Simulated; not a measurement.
**Two self-consistent states of CoCl2, rutile type**

An SCF can end in more than one state. Here CoCl2, rutile type, a borrowed structure type, volume estimated, is run from each state found earlier: which lies lowest, and what else changes?

Method: DFT, PBE, with U_eff = 2.62 eV on Co d, plane waves, PAW.

## (1) The structure

The structure is tetragonal, space group P4_2/mnm (No. 136). The conventional cell has a = 5.896 Å, b = 5.896 Å, c = 3.876 Å, α = 90.00°, β = 90.00°, γ = 90.00°. Co (site symmetry mmm) has 6 Cl at 2.53 Å as nearest neighbours. Cl (site symmetry m2m) has 3 Co at 2.53 Å as nearest neighbours.

Structure file:

```
Co Cl
1.0
     5.89567    0.00000    0.00000
     0.00000    5.89567    0.00000
     0.00000    0.00000    3.87553
Co Cl
2 4
Direct
  0.00000 0.00000 0.00000
  0.50000 0.50000 0.50000
  0.30400 0.30400 0.00000
  0.69600 0.69600 0.00000
  0.80400 0.19600 0.50000
  0.19600 0.80400 0.50000
```

The states: A, Co1 up, Co2 up (collinear spin); B, Co1 up, Co2 down (collinear spin). Each run reads its own saved solution as saved_state.

## (2) State A: the run

File input.yaml:

```yaml
crystal:
  lattice:
    - [5.89566926, 0.0, 0.0]
    - [0.0, 5.89566926, 0.0]
    - [0.0, 0.0, 3.87552807]
  atoms:
    - { symbol: Co, position: [0.0, 0.0, 0.0], spin: 3.0 }
    - { symbol: Co, position: [0.5, 0.5, 0.5], spin: 3.0 }
    - { symbol: Cl, position: [0.304, 0.304, 0.0] }
    - { symbol: Cl, position: [0.696, 0.696, 0.0] }
    - { symbol: Cl, position: [0.804, 0.196, 0.5] }
    - { symbol: Cl, position: [0.196, 0.804, 0.5] }
kpoints:
  mp_grid: { grid: [4, 4, 6], shift: [0, 0, 0] }
magnetization:
  spin_polarized: true
scf:
  occupations: { method: fermi_dirac }
  lower_state_search: "off"
  max_iter: 200
hamiltonian:
  pseudopotentials: { kind: paw }
  xc: pbe
  hubbard:
    projectors: all-electron-ortho-atomic
    sites: [{ species: Co, l: d, u_eff: 2.62 }]
basis:
  ecutwfc: 420
  fft_grid_basis: typed
output:
  forces: true
  stress: true
  eigenvalues: true
  bader: true
  populations: true
  elf: true
  write_potential: true
  volumetric_format: npy
  dos:
    e_range: [-12, 8]
    de: 0.05
    projected: { site_lists: { Cl: [Cl], Co: [Co] } }
checkpoint:
  read: saved_state
```

The log of the run (excerpt; [...] marks lines left out):

```text
Warning: checkpoint.read: basis.xc_grid differs: saved 1, current 2 (points along each axis for each point of the dense box; where the key is left out runs that use forces, runs that use the stress, dielectric runs by a finite field, finite-displacement phonons, runs of [...]
Warning: RAYON_NUM_THREADS=1 ignored (pool sized by the plan → 1); use --threads N
Co: projections on atomic orbitals take those of the free atom [Ne] 3s2 3p6 3d7 4s2, of charge +0.00 (hamiltonian.pseudopotentials.projection_atoms); the dataset's partial waves leave at most 1.4e-6 of an orbital's norm unspanned inside its sphere
Cl: projections on atomic orbitals take those of the free atom [Ne] 3s2 3p5, of charge +0.00 (hamiltonian.pseudopotentials.projection_atoms); the dataset's partial waves leave at most 2.1e-7 of an orbital's norm unspanned inside its sphere
[...]
Pseudopotentials: kind: paw
Pseudopotential: Co, paw, valence charge 17, recommended cutoff 420 eV (normal), Co.paw
Pseudopotential: Cl, paw, valence charge 7, recommended cutoff 420 eV (normal), Cl.paw
Functional definition: PBE
[...]
Crystal: 6 atoms, lattice volume = 134.709 Å³
Basis set: ecut = 420 eV, 2625 PW (Γ), exchange–correlation on 80×80×54 points (8 copies of the dense FFT grid, shifted against one another)
Bands: 41, of which v1, the nominal top of the filled ones, is band 31 counted from 1 (30 counted from 0)
Symmetry: 16 space group operations
Space group: P42/mnm (ITA 136), of the structure as read, at distance tolerance 5.1e-5 Å
[...]
Per-site moments (μB) at R_I (Å): [(2.6646322032701644, 1.045552022515472), (2.6646322032701617, 1.0455520225154722), (0.1117547559390756, 1.045552022515472), (0.11175475593907556, 1.0455520225154722), (0.1117547559390753, 1.0455520225154722), (0.11175475593907531, 1.0455520225154722)]
Free energy (F): -14572.113681 eV
[...]
E sigma→0 (E₀):  -14572.113644 eV
Entropy (-TS):   -0.000074 eV (-0.012 meV/atom)
Fermi energy:    4.554555 eV
[...]
--- Forces (eV/Å), atoms counted from 1 ---
  atom   1  Co     0.00000000    -0.00000000    -0.00000000
  atom   2  Co    -0.00000000    -0.00000000    -0.00000000
  atom   3  Cl     0.12044451     0.12044451     0.00000000
  atom   4  Cl    -0.12044451    -0.12044451    -0.00000000
  atom   5  Cl     0.12044451    -0.12044451    -0.00000000
  atom   6  Cl    -0.12044451     0.12044451     0.00000000
[...]
--- Stress (GPa, compression-positive) ---
       -2.977977       0.000000       0.000000
        0.000000      -2.977977       0.000000
        0.000000       0.000000      -4.747190
  P = ⅓ Tr σ = -3.5677 GPa (-35.677 kbar)
--- Band table (eV; the first three rows and the last of 48) ---
[...]
Occupation matrices written to <dir>
--- Löwdin populations: 6 sites ---
  site symbol       q [e]    m [muB]
     0     Co     15.8505     2.6889
     1     Co     15.8505     2.6889
     2     Cl      7.5045     0.1519
     3     Cl      7.5045     0.1519
     4     Cl      7.5045     0.1519
     5     Cl      7.5045     0.1519
  spilling = 0.004533 (of n_electrons = 62.000000)
--- Bader charges: 6 sites ---
  site symbol  charge [e]  shift [e]    m [muB]
     0     Co      1.2071     0.0049     2.7106
     1     Co      1.2071     0.0049     2.7106
     2     Cl     -0.6035     0.0025     0.1447
     3     Cl     -0.6035     0.0025     0.1447
     4     Cl     -0.6035     0.0025     0.1447
     5     Cl     -0.6035     0.0025     0.1447
  estimated error of the sums over rays = 1.6e-4 e
```

It took 89 s on 1 thread of an x86-64 CPU, shared host; peak memory 0.65 GiB.

## (3) What state A looks like

Counts of states in windows (eV from the Fermi level; tetrahedra), total and projected:

| from | to | total | up | down | Cl p | Co s | Co d |
| --- | --- | --- | --- | --- | --- | --- | --- |
| -7.0 | -6.0 | 0.02 | 0.02 | 0.00 | 0.01 | 0.00 | 0.01 |
| -6.0 | -5.0 | 6.50 | 6.12 | 0.38 | 1.64 | 0.22 | 4.60 |
| -5.0 | -4.0 | 5.96 | 3.71 | 2.26 | 2.95 | 0.31 | 2.59 |
| -4.0 | -3.0 | 7.67 | 3.80 | 3.88 | 4.65 | 0.15 | 2.76 |
| -3.0 | -2.0 | 7.64 | 2.89 | 4.75 | 5.00 | 0.06 | 2.46 |
| -2.0 | -1.0 | 10.13 | 5.39 | 4.74 | 7.91 | 0.03 | 2.11 |
| -1.0 | 0.0 | 0.07 | 0.07 | 0.00 | 0.06 | 0.00 | 0.01 |
| 0.0 | 1.0 | 0.00 | 0.00 | 0.00 | 0.00 | 0.00 | 0.00 |
| 1.0 | 2.0 | 5.42 | 0.00 | 5.42 | 0.49 | 0.03 | 4.80 |
| 2.0 | 3.0 | 0.60 | 0.01 | 0.59 | 0.12 | 0.01 | 0.45 |
| 3.0 | 4.0 | 0.27 | 0.21 | 0.05 | 0.04 | 0.17 | 0.00 |
| 4.0 | 5.0 | 1.87 | 1.35 | 0.52 | 0.37 | 1.13 | 0.01 |

On the mesh the valence top lies at -0.87 eV and the conduction bottom at 0.95 eV on this scale.

Gathered by element (positive charge: electrons given up):

| element | atoms | Bader charge (e) | Bader volume (Å³) | Löwdin charge (e) | Bader moment, size (μB) |
| --- | --- | --- | --- | --- | --- |
| Co | 2 | +1.21 | 12.2 | +1.15 | 2.71 |
| Cl | 4 | -0.60 | 27.6 | -0.51 | 0.14 |

The Löwdin projection spills 0.5 % of the electrons and depends on the orbitals chosen; where it disagrees with Bader's partition, neither is an observable.

Eigenvalues of the corrected shells' occupation matrices:

| atom | shell | spin | eigenvalues |
| --- | --- | --- | --- |
| Co1 | d | up | 1.00 1.00 1.00 1.00 1.00 |
| Co1 | d | down | 0.05 0.14 0.14 0.99 0.99 |
| Co2 | d | up | 1.00 1.00 1.00 1.00 1.00 |
| Co2 | d | down | 0.05 0.14 0.14 0.99 0.99 |

The main site moments: Co1 up, Co2 up.

## (4) State B: the run

Edit input.yaml of step 2 so:

```diff
@@ -7,3 +7,3 @@
     - { symbol: Co, position: [0.0, 0.0, 0.0], spin: 3.0 }
-    - { symbol: Co, position: [0.5, 0.5, 0.5], spin: 3.0 }
+    - { symbol: Co, position: [0.5, 0.5, 0.5], spin: -3.0 }
     - { symbol: Cl, position: [0.304, 0.304, 0.0] }
@@ -14,2 +14,16 @@
   mp_grid: { grid: [4, 4, 6], shift: [0, 0, 0] }
+  band_path:
+    path:
+      - [0.0, 0.0, 0.0]
+      - [0.0, 0.5, 0.0]
+      - [0.5, 0.5, 0.0]
+      - [0.0, 0.0, 0.0]
+      - [0.0, 0.0, 0.5]
+      - [0.0, 0.5, 0.5]
+      - [0.5, 0.5, 0.5]
+      - [0.0, 0.0, 0.5]
+      - [0.0, 0.5, 0.0]
+      - [0.0, 0.5, 0.5]
+      - [0.5, 0.5, 0.0]
+    npoints: 6
 magnetization:
```

The log of the run (excerpt; [...] marks lines left out):

```text
Warning: checkpoint.read: basis.xc_grid differs: saved 1, current 2 (points along each axis for each point of the dense box; where the key is left out runs that use forces, runs that use the stress, dielectric runs by a finite field, finite-displacement phonons, runs of [...]
Warning: RAYON_NUM_THREADS=1 ignored (pool sized by the plan → 1); use --threads N
Co: projections on atomic orbitals take those of the free atom [Ne] 3s2 3p6 3d7 4s2, of charge +0.00 (hamiltonian.pseudopotentials.projection_atoms); the dataset's partial waves leave at most 1.4e-6 of an orbital's norm unspanned inside its sphere
Cl: projections on atomic orbitals take those of the free atom [Ne] 3s2 3p5, of charge +0.00 (hamiltonian.pseudopotentials.projection_atoms); the dataset's partial waves leave at most 2.1e-7 of an orbital's norm unspanned inside its sphere
[...]
[... 2 set-up lines as earlier in the session ...]
[...]
  atom   4  Cl    -0.12142363    -0.12142363    -0.00000000
  atom   5  Cl     0.12142533    -0.12142533     0.00000000
  atom   6  Cl    -0.12142533     0.12142533    -0.00000000
[...]
--- Stress (GPa, compression-positive) ---
       -3.161408      -0.000015       0.000000
       -0.000015      -3.161408       0.000000
        0.000000       0.000000      -5.191282
  P = ⅓ Tr σ = -3.8380 GPa (-38.380 kbar)
--- Band table (eV; the first three rows and the last of 56) ---
[...]
Occupation matrices written to <dir>
--- Löwdin populations: 6 sites ---
  site symbol       q [e]    m [muB]
     0     Co     15.8646     2.6551
     1     Co     15.8646    -2.6551
     2     Cl      7.4981    -0.0426
     3     Cl      7.4981    -0.0426
     4     Cl      7.4981     0.0426
     5     Cl      7.4981     0.0426
  spilling = 0.004488 (of n_electrons = 62.000000)
--- Bader charges: 6 sites ---
  site symbol  charge [e]  shift [e]    m [muB]
     0     Co      1.1966     0.0049     2.6648
     1     Co      1.1966     0.0049    -2.6648
     2     Cl     -0.5983     0.0025    -0.0346
     3     Cl     -0.5983     0.0025    -0.0346
     4     Cl     -0.5983     0.0025     0.0346
     5     Cl     -0.5983     0.0025     0.0346
  estimated error of the sums over rays = 1.6e-4 e
```

Wall time 1.9 min (1 thread of an x86-64 CPU, shared host); peak memory 0.89 GiB.

## (5) What state B looks like

States per cell by energy window, from dos.tsv and pdos.tsv (tetrahedra; eV from the Fermi level):

| from | to | total | up | down | Cl p | Co s | Co d |
| --- | --- | --- | --- | --- | --- | --- | --- |
| -6.0 | -5.0 | 7.24 | 3.61 | 3.61 | 2.04 | 0.28 | 4.84 |
| -5.0 | -4.0 | 4.83 | 2.42 | 2.42 | 2.56 | 0.24 | 1.96 |
| -4.0 | -3.0 | 8.30 | 4.15 | 4.15 | 4.93 | 0.16 | 3.08 |
| -3.0 | -2.0 | 7.46 | 3.73 | 3.73 | 4.89 | 0.05 | 2.40 |
| -2.0 | -1.0 | 10.20 | 5.09 | 5.09 | 7.78 | 0.03 | 2.29 |
| -1.0 | 0.0 | 0.00 | 0.00 | 0.00 | 0.00 | 0.00 | 0.00 |
| 0.0 | 1.0 | 0.00 | 0.00 | 0.00 | 0.00 | 0.00 | 0.00 |
| 1.0 | 2.0 | 6.00 | 3.00 | 3.00 | 0.64 | 0.04 | 5.21 |
| 2.0 | 3.0 | 0.00 | 0.00 | 0.00 | 0.00 | 0.00 | 0.00 |
| 3.0 | 4.0 | 0.26 | 0.13 | 0.13 | 0.03 | 0.17 | 0.00 |
| 4.0 | 5.0 | 1.85 | 0.93 | 0.93 | 0.37 | 1.10 | 0.02 |

On the mesh the valence top lies at -1.05 eV and the conduction bottom at 1.11 eV on this scale.

By element, from the tables in the log (a charge is positive for electrons lost):

| element | atoms | Bader charge (e) | Bader volume (Å³) | Löwdin charge (e) | Bader moment, size (μB) |
| --- | --- | --- | --- | --- | --- |
| Co | 2 | +1.20 | 12.2 | +1.13 | 2.66 |
| Cl | 4 | -0.60 | 27.6 | -0.50 | 0.03 |

Löwdin charges rest on a small set of atomic orbitals that misses 0.4 % of the electrons, so they need not add up to the cell's charge and can differ from Bader's even in sign.

Occupation eigenvalues of the Hubbard shells:

| atom | shell | spin | eigenvalues |
| --- | --- | --- | --- |
| Co1 | d | up | 0.99 1.00 1.00 1.00 1.00 |
| Co1 | d | down | 0.04 0.15 0.15 0.99 0.99 |
| Co2 | d | up | 0.04 0.15 0.15 0.99 0.99 |
| Co2 | d | down | 0.99 1.00 1.00 1.00 1.00 |

The main site moments: Co1 up, Co2 down.

## (6) The states side by side

| state | free energy (meV/atom) | largest site moment (μB) | size of the net moment (μB/cell) | gap (eV) | pressure (GPa) | largest force (eV/Å) | SCF cycles |
| --- | --- | --- | --- | --- | --- | --- | --- |
| A | 11.3 | 2.71 | 6.00 | 1.82 | -3.6 | 0.17 | 10 |
| B | 0.0 | 2.66 | 0.00 | 2.16 | -3.8 | 0.17 | 11 |

What this shows: State B wins by 11.3 meV per atom over A. Every run converged, so convergence alone does not show that a state is the lowest.

Limits of this run: gaps of Fe, Co and Ni magnets come out low on these datasets.
